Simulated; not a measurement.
This GeSe3 structure is the end of a relaxation. The cell was found from a structure generator's guess, not taken from experiment.

Method: DFT PBE, scalar-relativistic, plane waves, PAW. Cutoff 420 eV, Γ-centred mesh, Gaussian smearing, no spin polarisation.

```
Ge Se
1.0
     8.44459    0.00000    0.00000
    -4.22229    7.31323    0.00000
     0.00000    0.00000    9.66563
Ge Se
4 12
Direct
  0.00000 0.00000 0.50000
  0.00000 0.00000 0.00000
  0.66667 0.33333 0.25000
  0.33333 0.66667 0.75000
  0.83793 0.67585 0.37306
  0.83793 0.16207 0.37306
  0.32415 0.16207 0.37306
  0.67585 0.83793 0.62694
  0.16207 0.83793 0.62694
  0.16207 0.32415 0.62694
  0.83793 0.67585 0.12694
  0.83793 0.16207 0.12694
  0.32415 0.16207 0.12694
  0.67585 0.83793 0.87306
  0.16207 0.83793 0.87306
  0.16207 0.32415 0.87306
```

Energies over the elements count from the elements' standard structures at the same level, with no fitted energy shifts.

**Question.** What space group does it have?

**Answer.** P6_3/mmc (No. 194). Conventional cell: a = 8.445 Å, c = 9.666 Å. Ge on a site of symmetry -3m has 6 Se at 2.67 Å; Ge on a site of symmetry -6m2 is surrounded by 6 Se at 2.77 Å; around Se lie 1 Se at 2.38 Å and 2 Ge at 2.67–2.77 Å.

**Question.** What is its formation energy per atom?

**Answer.** +0.11 eV/atom. It can't be a ground state, since the elements alone are lower.

**Question.** Is it a metal?

**Answer.** Yes, bands cross the Fermi level on the 6×6×4 mesh.

**Question.** From what recipe could a structure generator have reached it?

**Answer.** One such recipe: 6-connected net, bridging atoms on its edges (P6_3/mmc, No. 194). Other recipes can lead to the same cell.

The last run used a 6×6×4 mesh (in the run's order of axes) for its 16-atom cell and Gaussian smearing of 0.10 eV. The reference form of Se is held partly by dispersion forces, which this level lacks. A structure relaxed within its symmetry needn't be a true minimum.

Wall-clock times with 16 atoms in the input, where recorded: PBE single point, 20 s; PBE cell relaxation (2 runs), 7 to 7.1 min each. They ran on one thread of Arm Neoverse V2. Launch command: `dft run input.yaml --threads 1 --pin off --max-ram 2560MiB --backend cpu --events-out ev --progress --plain --runs-dir out`. This isn't a like-for-like benchmark. The hosts were shared with other jobs. The program was a development build.
